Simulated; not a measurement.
# Trial structures of BaHgI4: starts and ends

These are results of an electronic-structure code, DFT PBE, scalar-relativistic, plane waves, PAW, not measurements. All cells share a 420 eV cutoff and Γ-centred k meshes spaced about 0.3 Å⁻¹ or finer (0.25 for metals, 2π included). No spin polarisation in the final relaxations.

Each guess was relaxed in cell and atoms at zero pressure, within the symmetry of its start. All energies are static (0 K, no zero-point motion). Coordination counts I atoms around Ba and Hg (those within 1.25 times the shortest such distance or 1.15 times the sum of covalent radii; a plus sign parts nearer from farther groups).

| guess | made from | start group | V start (Å³/atom) | end group | V end (Å³/atom) | coordination at the end | gap on mesh (eV) | E over the lowest end (meV/atom) |
| --- | --- | --- | --- | --- | --- | --- | --- | --- |
| 1 | random cell | P4mm | 50.4 | P4mm | 49.3 | Ba 1+8, Hg 1+4 | 0 | 122 |
| 2 | ZrTiSe4 type | P2/m | 44.6 | P2/m | 50.8 | Ba 6, Hg 6 | 1.29 | 0 |
| 3 | random cell | C2/m | 48.0 | Fmmm | 49.2 | Ba 6, Hg 2 | 1.23 | 42 |
| 4 | random cell | C2/m | 43.9 | C2/m | 52.4 | Ba 4+4, Hg 4 | 0.97 | 70 |
| 5 | ZrTiS4 type | P-3m1 | 44.3 | ? | ? | ? | ? | ? |

Guess 5 as it starts:

```cif
data_structure
_symmetry_space_group_name_H-M 'P-3m1'
_symmetry_Int_Tables_number 164
_cell_length_a 4.4672
_cell_length_b 4.4672
_cell_length_c 15.3835
_cell_angle_alpha 90.000
_cell_angle_beta 90.000
_cell_angle_gamma 120.000
_cell_volume 265.86
loop_
_atom_site_label
_atom_site_type_symbol
_atom_site_symmetry_multiplicity
_atom_site_Wyckoff_symbol
_atom_site_fract_x
_atom_site_fract_y
_atom_site_fract_z
_atom_site_occupancy
Ba1 Ba 1 b 0.00000 0.00000 0.50000 1
Hg1 Hg 1 a 0.00000 0.00000 0.00000 1
I1 I 2 d 0.66667 0.33333 0.88976 1
I2 I 2 d 0.66667 0.33333 0.37664 1
```

Problem. Predict the end of this guess and its energy over the lowest end.

Solution. It ends in space group P-3m1 (No. 164), with a = 4.718 Å, c = 15.551 Å, 50.0 Å³/atom and a gap of 1.35 eV; its coordination is Ba 6, Hg 6. It lies 12 meV/atom over the lowest end, above guess 2 and below guess 3. Counting I atoms around Ba and Hg, this end and the lowest (guess 2) both have Ba 6, Hg 6.

```
Ba Hg I
1.0
     4.71833    0.00000    0.00000
    -2.35916    4.08619    0.00000
     0.00000    0.00000   15.55062
Ba Hg I
1 1 4
Direct
  0.00000 0.00000 0.50000
  0.00000 0.00000 0.00000
  0.66667 0.33333 0.89775
  0.66667 0.33333 0.36808
  0.33333 0.66667 0.63192
  0.33333 0.66667 0.10225
```

The zero of energy is the elements' standard structures at the same level; no fitted shifts are applied. The references include crystalline Hg.

Problem. Is the lowest end bound against the elements?

Solution. Yes: its formation energy is −0.977 eV/atom. A negative formation energy is needed for stability but isn't enough: competing phases decide.

The k mesh leaves some 4 meV/atom of noise in the energy of each metallic cell. Weakly bound directions are ill-defined at this level, which has no dispersion term (P2/m, P-3m1, C2/m), and this can change margins and order among such cells. Spin–orbit coupling, which can matter for Hg and I, is left out. Kohn–Sham gaps at this level usually fall short of measured ones. The missing spin–orbit coupling can work the other way here. The reference form of I is held partly by dispersion forces, which this level lacks. With atoms moved at random, P2/m (by 49 meV/atom) fell into a lower structure. Without a clear test, and held by symmetry: P-3m1, Fmmm, C2/m and P4mm. A lower structure may well exist outside this small set. Some structure types and database cells were kept out of the candidates from the start, so a known form may be missing.

Timing: 10 of the runs behind this (inputs of 6 atoms; 1 unconverged or failed) lasted 18 s to 7.4 min of wall time each (median 2.5 min), on one thread of Arm Neoverse V1. Launch command: `dft run input.yaml --threads 1 --pin off --max-ram 2560MiB --backend cpu --events-out ev --progress --plain --runs-dir out`. The hosts were shared, and the program was a development build.
